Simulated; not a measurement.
The calculation used an electronic-structure code, DFT PBE, scalar-relativistic, plane waves, PAW. Settings: cutoff 420 eV, Γ-centred meshes spaced at most about 0.3 Å⁻¹, and about 0.25 Å⁻¹ or finer for metals (2π included), Gaussian smearing. No spin polarisation in the final relaxations.

These are static total energies at zero pressure.

Two relaxed structures of AgF:

1.

```cif
data_structure
_symmetry_space_group_name_H-M 'Pm-3m'
_symmetry_Int_Tables_number 221
_cell_length_a 3.0356
_cell_length_b 3.0356
_cell_length_c 3.0356
_cell_angle_alpha 90.000
_cell_angle_beta 90.000
_cell_angle_gamma 90.000
_cell_volume 27.97
loop_
_atom_site_label
_atom_site_type_symbol
_atom_site_symmetry_multiplicity
_atom_site_Wyckoff_symbol
_atom_site_fract_x
_atom_site_fract_y
_atom_site_fract_z
_atom_site_occupancy
Ag1 Ag 1 a 0.00000 0.00000 0.00000 1
F1 F 1 b 0.50000 0.50000 0.50000 1
```

2.

```cif
data_structure
_symmetry_space_group_name_H-M 'C2/m'
_symmetry_Int_Tables_number 12
_cell_length_a 4.0405
_cell_length_b 4.7828
_cell_length_c 3.1301
_cell_angle_alpha 90.000
_cell_angle_beta 102.147
_cell_angle_gamma 90.000
_cell_volume 59.14
loop_
_atom_site_label
_atom_site_type_symbol
_atom_site_symmetry_multiplicity
_atom_site_Wyckoff_symbol
_atom_site_fract_x
_atom_site_fract_y
_atom_site_fract_z
_atom_site_occupancy
Ag1 Ag 2 a 0.00000 0.00000 0.00000 1
F1 F 2 d 0.50000 0.00000 0.50000 1
```

Question: Which is lower in energy, and by how much?

Answer: Cell 2 is lower, by 12 meV/atom. Cell 1 has the caesium chloride type, space group Pm-3m (No. 221), 14.0 Å³/atom and no gap on its mesh; cell 2 has space group C2/m (No. 12), 14.8 Å³/atom and no gap. Counting F atoms around Ag (those within 1.25 times the shortest such distance or 1.15 times the sum of covalent radii; a plus sign parts nearer from farther groups; the shortest distance is added where it is long for a bond), cell 1 has Ag 8 from 2.6 Å and cell 2 has Ag 2+6. The lower one is the more open, so pressure narrows the difference. In cell 1, Ag has 8 F at 2.63 Å and 6 Ag at 3.04 Å; F is surrounded by 8 Ag at 2.63 Å and 6 F at 3.04 Å. In cell 2, around Ag lie 2 F at 2.28 Å and 6 F at 2.80–2.86 Å; F is surrounded by 2 Ag at 2.28 Å. Both come from invented guesses. The part of the Crystallography Open Database at hand lists AgF in space group No. 225, which no cell shown has.

The k mesh leaves some 4 meV/atom of noise in the energy of each metallic cell. The zero gap of Pm-3m, C2/m may come from the functional, which often closes small gaps. Cells relaxed within their symmetry can be saddle points. The C2/m cell of AgF came from shaking the Pm-3m one.

Of two of the runs behind this (PBE cell relaxation; inputs of 2 atoms), the shorter needed 12 s of wall time and the longer 5.4 min, on one thread of Arm Neoverse V2. Launch command: `dft run input.yaml --threads 1 --pin off --max-ram 2048MiB --backend cpu --events-out ev --progress --plain --runs-dir out`. The hosts were shared, so the times are rough. The program was a development build.
